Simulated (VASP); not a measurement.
**InP in VASP: one cell, several levels of theory**

Aim: gap, levels, forces and stress of InP in the zincblende structure, under +4.5 % shear in the xy plane at fixed geometry. Runs: PBE, r2SCAN. The results are then set beside those of the unnamed code for the same cell.

Code: VASP 6.6.1. PAW datasets, plane waves. No spin polarisation and no zero-point or thermal motion.

**1. The cell**

The cell comes from an earlier relaxation with r2SCAN in another program, then strained, with the atoms relaxed again.

Space group Imm2 (No. 44), orthorhombic; a = 4.083 Å, b = 4.272 Å, c = 5.908 Å in the conventional setting, 25.76 Å³ an atom. In has 4 P at 2.55–2.57 Å; P has 4 In at 2.55–2.57 Å.

Structure file:

```xyz
2
Lattice="0.0668 2.9538 2.9538 2.9538 0.0668 2.9538 3.0205 3.0205 0.0000" Properties=species:S:1:pos:R:3 pbc="T T T"
In    0.0000    0.0000    0.0220
P     1.5103    1.5103    1.4549
```

**2. Single point with PBE**

File INCAR:

```
ENCUT = 520.000000
SIGMA = 0.020000
EDIFF = 1.00e-07
GGA = PE
PREC = Accurate
IBRION = -1
ISIF = 2
ISMEAR = -1
NBANDS = 16
NELM = 120
NSW = 0
LASPH = .TRUE.
LCHARG = .FALSE.
LWAVE = .FALSE.
LREAL = .FALSE.
```

File KPOINTS:

```
KPOINTS created by Atomic Simulation Environment
0
Gamma
8 8 8
0 0 0
```

File KPOINTS_OPT:

```
special points
6
Reciprocal
0.0000000000 0.0000000000 0.0000000000 1
-0.5000000000 -0.5000000000 0.0000000000 1
-0.3750000000 -0.3750000000 0.2500000000 1
-0.3750000000 0.0000000000 0.3750000000 1
0.0000000000 0.0000000000 0.5000000000 1
-0.5000000000 -0.2500000000 0.2500000000 1
```

File POSCAR:

```
In P
 1.0000000000000000
     0.0667556006000000    2.9537876380000001    2.9537876380000001
     2.9537876380000001    0.0667556006000000    2.9537876380000001
     3.0205432386000002    3.0205432386000002    0.0000000000000000
 In  P
   1   1
Cartesian
  0.0000000000000000  0.0000000000000000  0.0220193341740513
  1.5102716193000001  1.5102716193000001  1.4548744848259485
```

The run uses the recommended PBE PAW datasets (18 valence electrons a neutral cell).

Started as:

```bash
mpirun -np 1 vasp_std
```

Printed to the terminal (iteration lines stand in OSZICAR):

```text
POSCAR found type information on POSCAR InP
 POSCAR found :  2 types and       2 ions
 LDA part: xc-table for (Slater+PW92), standard interpolation
 POSCAR, INCAR and KPOINTS ok, starting setup
 FFT: planning ... GRIDC
 FFT: planning ... GRID_SOFT
 FFT: planning ... GRID
 WAVECAR not read
 entering main loop
 Start KPOINTS_OPT (optional k-point list driver)
k-point batch [1-6\6]
```

OSZICAR:

```text
N       E                     dE             d eps       ncg     rms          rms(c)
DAV:   1     0.112991244232E+03    0.11299E+03   -0.84209E+03  3064   0.124E+03
DAV:   2    -0.108012310462E+01   -0.11407E+03   -0.10893E+03  3376   0.300E+02
DAV:   3    -0.859492066538E+01   -0.75148E+01   -0.74780E+01  3920   0.752E+01
DAV:   4    -0.879003801342E+01   -0.19512E+00   -0.19505E+00  3936   0.131E+01
DAV:   5    -0.880002753449E+01   -0.99895E-02   -0.99893E-02  4576   0.258E+00    0.547E+00
DAV:   6    -0.841090462985E+01    0.38912E+00   -0.62187E-01  4872   0.126E+01    0.329E+00
DAV:   7    -0.838382948017E+01    0.27075E-01   -0.15762E-01  4336   0.306E+00    0.123E+00
DAV:   8    -0.838430610648E+01   -0.47663E-03   -0.14947E-02  3800   0.142E+00    0.305E-01
DAV:   9    -0.838493369040E+01   -0.62758E-03   -0.13092E-03  3872   0.388E-01    0.148E-01
DAV:  10    -0.838507887217E+01   -0.14518E-03   -0.23192E-04  4576   0.188E-01    0.962E-02
DAV:  11    -0.838515744725E+01   -0.78575E-04   -0.11121E-04  3704   0.881E-02    0.364E-02
DAV:  12    -0.838515700804E+01    0.43920E-06   -0.76455E-06  3704   0.280E-02    0.108E-02
DAV:  13    -0.838515752323E+01   -0.51518E-06   -0.16113E-06  3976   0.631E-03    0.762E-03
DAV:  14    -0.838515766207E+01   -0.13884E-06   -0.20778E-07  4016   0.359E-03    0.285E-03
DAV:  15    -0.838515770872E+01   -0.46648E-07   -0.23840E-08  3096   0.150E-03
   1 F= -.83851577E+01 E0= -.83851577E+01  d E =-.669508E-07
       N       E                     dE             ncg
DAV:   1     0.337971266670E+04   -0.28682E+04      192
DAV:   2     0.268731466883E+04   -0.69240E+03      200
DAV:   3     0.263858868447E+04   -0.48726E+02      248
DAV:   4     0.263729263617E+04   -0.12960E+01      240
DAV:   5     0.263721416415E+04   -0.78472E-01      288
DAV:   6     0.263721252387E+04   -0.16403E-02      264
DAV:   7     0.263721247237E+04   -0.51499E-04      296
DAV:   8     0.263721247173E+04   -0.63379E-06      256
DAV:   9     0.263721247173E+04   -0.83414E-08      208
```

The lines after F= are the extra pass for the points of KPOINTS_OPT, at fixed density; their E is not a total energy.

Parts of OUTCAR:

```text
k-points           NKPTS =     95   k-points in BZ     NKDIM =     95   number of bands    NBANDS=     16

   NELECT =      18.0000    total number of electrons

   dimension x,y,z NGX =    32 NGY =   32 NGZ =   32
   dimension x,y,z NGXF=    64 NGYF=   64 NGZF=   64

  energy-cutoff  :      520.00
  volume of cell :       51.52
      direct lattice vectors                 reciprocal lattice vectors
     0.066755601  2.953787638  2.953787638    -0.173188241  0.173188241  0.169274187
     2.953787638  0.066755601  2.953787638     0.173188241 -0.173188241  0.169274187
     3.020543239  3.020543239  0.000000000     0.165533138  0.165533138 -0.169274187

 k-points in reciprocal lattice and weights: KPOINTS created by Atomic Simulation Env
   0.00000000  0.00000000  0.00000000       0.002
   0.12500000  0.00000000  0.00000000       0.008
   0.25000000  0.00000000  0.00000000       0.008
   0.37500000  0.00000000  0.00000000       0.008
   0.50000000  0.00000000  0.00000000       0.004
   0.12500000  0.12500000  0.00000000       0.004
   0.25000000  0.12500000  0.00000000       0.008
   0.37500000  0.12500000  0.00000000       0.008
[... 87 more k-points ...]

 E-fermi :   5.2899

 k-point     1 :       0.0000    0.0000    0.0000
  band No.  band energies     occupation
      1      -9.2055      2.00000
      2      -9.2052      2.00000
      3      -9.2021      2.00000
      4      -9.0645      2.00000
      5      -9.0636      2.00000
      6      -6.4193      2.00000
      7       4.8034      2.00000
      8       4.9180      2.00000
      9       5.0865      1.99992
     10       5.4932      0.00008
     11       8.8050      0.00000
     12       9.0731      0.00000
     13       9.2798      0.00000
     14      13.4272      0.00000
     15      14.3425      0.00000
     16      14.3708      0.00000

 k-point     2 :       0.1250    0.0000    0.0000
  band No.  band energies     occupation
      1      -9.2243      2.00000
      2      -9.1973      2.00000
      3      -9.1947      2.00000
      4      -9.0641      2.00000
      5      -9.0641      2.00000
      6      -6.2406      2.00000
      7       3.4963      2.00000
      8       4.6193      2.00000
      9       4.7912      2.00000
     10       6.4122      0.00000
     11       9.1010      0.00000
     12       9.2706      0.00000
     13       9.4280      0.00000
     14      13.6306      0.00000
     15      13.7235      0.00000
     16      14.2402      0.00000

 k-point     3 :       0.2500    0.0000    0.0000
  band No.  band energies     occupation
      1      -9.2674      2.00000
      2      -9.1811      2.00000
      3      -9.1792      2.00000
      4      -9.0629      2.00000
      5      -9.0603      2.00000
      6      -5.7412      2.00000
      7       1.6505      2.00000
      8       4.2556      2.00000
      9       4.4077      2.00000
     10       6.5185      0.00000
     11       9.5716      0.00000
     12       9.7093      0.00000
     13      10.3126      0.00000
     14      13.3030      0.00000
     15      13.6021      0.00000
     16      13.9604      0.00000

 k-point     4 :       0.3750    0.0000    0.0000
  band No.  band energies     occupation
      1      -9.3080      2.00000
      2      -9.1696      2.00000
      3      -9.1679      2.00000
      4      -9.0572      2.00000
      5      -9.0516      2.00000
      6      -5.0733      2.00000
      7       0.0836      2.00000
      8       3.9623      2.00000
      9       4.0989      2.00000
     10       6.2898      0.00000
     11       9.6601      0.00000
     12       9.7386      0.00000
     13      11.5586      0.00000
     14      13.7399      0.00000
     15      14.1823      0.00000
     16      14.6769      0.00000

 k-point     5 :       0.5000    0.0000    0.0000
  band No.  band energies     occupation
      1      -9.3243      2.00000
      2      -9.1663      2.00000
      3      -9.1647      2.00000
      4      -9.0533      2.00000
      5      -9.0464      2.00000
      6      -4.6932      2.00000
      7      -0.6097      2.00000
      8       3.8545      2.00000
      9       3.9853      2.00000
     10       6.1887      0.00000
     11       9.6114      0.00000
     12       9.6757      0.00000
     13      11.9570      0.00000
     14      14.3570      0.00000
     15      15.3087      0.00000
     16      15.7219      0.00000

 k-point     6 :       0.1250    0.1250    0.0000
  band No.  band energies     occupation
      1      -9.2348      2.00000
      2      -9.1928      2.00000
      3      -9.1877      2.00000
      4      -9.0701      2.00000
      5      -9.0589      2.00000
      6      -6.1909      2.00000
      7       3.3572      2.00000
      8       4.2793      2.00000
      9       4.6229      2.00000
     10       6.9780      0.00000
     11       8.4555      0.00000
     12       9.5633      0.00000
     13       9.9362      0.00000
     14      12.7295      0.00000
     15      14.5133      0.00000
     16      14.6135      0.00000

 k-point     7 :       0.2500    0.1250    0.0000
  band No.  band energies     occupation
      1      -9.2677      2.00000
      2      -9.1808      2.00000
      3      -9.1713      2.00000
      4      -9.0735      2.00000
      5      -9.0548      2.00000
      6      -5.8064      2.00000
      7       2.0590      2.00000
      8       3.8614      2.00000
      9       4.1106      2.00000
     10       7.3284      0.00000
     11       8.7276      0.00000
     12      10.2052      0.00000
     13      10.3255      0.00000
     14      12.4683      0.00000
     15      14.2867      0.00000
     16      15.3066      0.00000

 k-point     8 :       0.3750    0.1250    0.0000
  band No.  band energies     occupation
      1      -9.3032      2.00000
      2      -9.1705      2.00000
      3      -9.1581      2.00000
      4      -9.0686      2.00000
      5      -9.0508      2.00000
      6      -5.1839      2.00000
      7       0.5538      2.00000
      8       3.5449      2.00000
      9       3.6029      2.00000
     10       7.1567      0.00000
     11       9.2983      0.00000
     12      10.3709      0.00000
     13      10.9173      0.00000
     14      13.4925      0.00000
     15      14.7877      0.00000
     16      14.8922      0.00000

 k-point     9 :       0.5000    0.1250    0.0000
  band No.  band energies     occupation
      1      -9.3248      2.00000
      2      -9.1653      2.00000
      3      -9.1541      2.00000
      4      -9.0570      2.00000
      5      -9.0514      2.00000
      6      -4.6401      2.00000
      7      -0.4503      2.00000
      8       3.1763      2.00000
      9       3.5935      2.00000
     10       7.0091      0.00000
     11       9.2876      0.00000
     12      10.1517      0.00000
     13      12.1035      0.00000
     14      14.2278      0.00000
     15      15.3672      0.00000
     16      15.6166      0.00000

 k-point    10 :      -0.3750    0.1250    0.0000
  band No.  band energies     occupation
      1      -9.3211      2.00000
      2      -9.1641      2.00000
      3      -9.1576      2.00000
      4      -9.0604      2.00000
      5      -9.0500      2.00000
      6      -4.7542      2.00000
      7      -0.2409      2.00000
      8       3.0894      2.00000
      9       3.8288      2.00000
     10       7.0158      0.00000
     11       9.4359      0.00000
     12       9.9514      0.00000
     13      11.6353      0.00000
     14      13.8453      0.00000
     15      14.5176      0.00000
     16      16.3478      0.00000

 k-point    11 :      -0.2500    0.1250    0.0000
  band No.  band energies     occupation
      1      -9.2932      2.00000
      2      -9.1695      2.00000
      3      -9.1681      2.00000
      4      -9.0694      2.00000
      5      -9.0523      2.00000
      6      -5.3749      2.00000
      7       1.0084      2.00000
      8       3.3306      2.00000
      9       4.2234      2.00000
     10       7.1313      0.00000
     11       9.5721      0.00000
     12       9.7217      0.00000
     13      10.3994      0.00000
     14      12.6719      0.00000
     15      14.7100      0.00000
     16      15.3441      0.00000

 k-point    12 :      -0.1250    0.1250    0.0000
  band No.  band energies     occupation
      1      -9.2542      2.00000
      2      -9.1862      2.00000
      3      -9.1806      2.00000
      4      -9.0695      2.00000
      5      -9.0583      2.00000
      6      -5.9464      2.00000
      7       2.5064      2.00000
      8       3.9677      2.00000
      9       4.5834      2.00000
     10       6.9518      0.00000
     11       9.0075      0.00000
     12       9.2619      0.00000
     13      10.2434      0.00000
     14      12.6967      0.00000
     15      13.9056      0.00000
     16      15.2376      0.00000

[... the tables of k-points 13 to 95 left out ...]

  Total        0.5285718      0.5285718      0.5096685     -0.6280276      0.0000000      0.0000000
  in kB       16.4387439     16.4387439     15.8508468    -19.5318494      0.0000000      0.0000000
  external PRESSURE =      16.2427782 kB  Pullay stress =       0.0000000 kB

 POSITION                                       TOTAL-FORCE (eV/Angst)
 -----------------------------------------------------------------------------------
      3.02054      3.02054      0.02202        -0.000000     -0.000000      0.010729
      1.51027      1.51027      1.45487         0.000000      0.000000     -0.010729
 -----------------------------------------------------------------------------------
    total drift:                                0.000000      0.000000      0.000204

  FREE ENERGIE OF THE ION-ELECTRON SYSTEM (eV)
  ---------------------------------------------------
  free  energy   TOTEN  =        -8.3851577087 eV

  energy  without entropy=       -8.3851576418  energy(sigma->0) =       -8.38515768
```

Hardware: 1 MPI rank of Intel Xeon Platinum 8488C, shared host.

The levels at the points of KPOINTS_OPT are read from vasprun.xml.

Levels at the named points, in eV from the top of band v (v: the last filled band by count, c: the next):

| point | v−1 | v | c | c+1 |
| --- | --- | --- | --- | --- |
| Γ | -0.17 | 0.00 | 0.41 | 3.72 |
| X | -2.61 | -2.15 | 1.47 | 2.32 |
| U | -3.42 | -1.80 | 2.55 | 3.79 |
| K | -3.34 | -2.02 | 2.22 | 4.19 |
| L | -1.07 | -0.91 | 1.48 | 4.73 |
| W | -3.04 | -2.91 | 3.90 | 4.30 |

The PBE gap is 0.41 eV, direct at Γ. The pressure is 1.62 GPa, and the largest force is 0.011 eV/Å, on atom 1 (In).

(Continued in part 2 of 2.)

Wall times with 2 atoms in the input: PBE single point, 67 s; r2SCAN single point, 4.1 min. They ran on one MPI rank of Intel Xeon Platinum 8488C. This isn't a like-for-like benchmark. The machines were shared, so the times are rough.
